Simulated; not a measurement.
Level of theory: DFT PBE, scalar-relativistic, plane waves, PAW. All cells share a 420 eV cutoff and Γ-centred k meshes spaced at most about 0.3 Å⁻¹ (about 0.25 or finer for metals, 2π included). No spin polarisation.

Temperature and zero-point effects are left out.

Question: Order these relaxed structures of Ta6Mo by energy, lowest first, with the energy over the lowest of them.
A.

```cif
data_structure
_symmetry_space_group_name_H-M 'Fm-3m'
_symmetry_Int_Tables_number 225
_cell_length_a 8.2211
_cell_length_b 8.2211
_cell_length_c 8.2211
_cell_angle_alpha 90.000
_cell_angle_beta 90.000
_cell_angle_gamma 90.000
_cell_volume 555.64
loop_
_atom_site_label
_atom_site_type_symbol
_atom_site_symmetry_multiplicity
_atom_site_Wyckoff_symbol
_atom_site_fract_x
_atom_site_fract_y
_atom_site_fract_z
_atom_site_occupancy
Ta1 Ta 24 d 0.00000 0.75000 0.75000 1
Mo1 Mo 4 b 0.50000 0.00000 0.00000 1
```

B.

```cif
data_structure
_symmetry_space_group_name_H-M 'R-3m:H'
_symmetry_Int_Tables_number 166
_cell_length_a 4.6712
_cell_length_b 4.6712
_cell_length_c 19.8550
_cell_angle_alpha 90.000
_cell_angle_beta 90.000
_cell_angle_gamma 120.000
_cell_volume 375.19
loop_
_atom_site_label
_atom_site_type_symbol
_atom_site_symmetry_multiplicity
_atom_site_Wyckoff_symbol
_atom_site_fract_x
_atom_site_fract_y
_atom_site_fract_z
_atom_site_occupancy
Ta1 Ta 6 c 0.00000 0.00000 0.85916 1
Ta2 Ta 6 c 0.66667 0.33333 0.90311 1
Ta3 Ta 6 c 0.00000 0.00000 0.71271 1
Mo1 Mo 3 a 0.00000 0.00000 0.00000 1
```

Answer: B (0 meV/atom), A (645 meV/atom). Forms: B R-3m; A Fm-3m. Counting all near atoms (those within 1.25 times the shortest distance at each site; a plus sign parts nearer from farther groups): B has Ta 8+6, Mo 8+6; A has Ta 10, Mo 12. Both come from invented guesses.

These runs have no spin–orbit coupling, which can matter for Ta. Cells relaxed within their symmetry can be saddle points. Some types were kept out of the candidates beforehand, so the set may lack a known form.
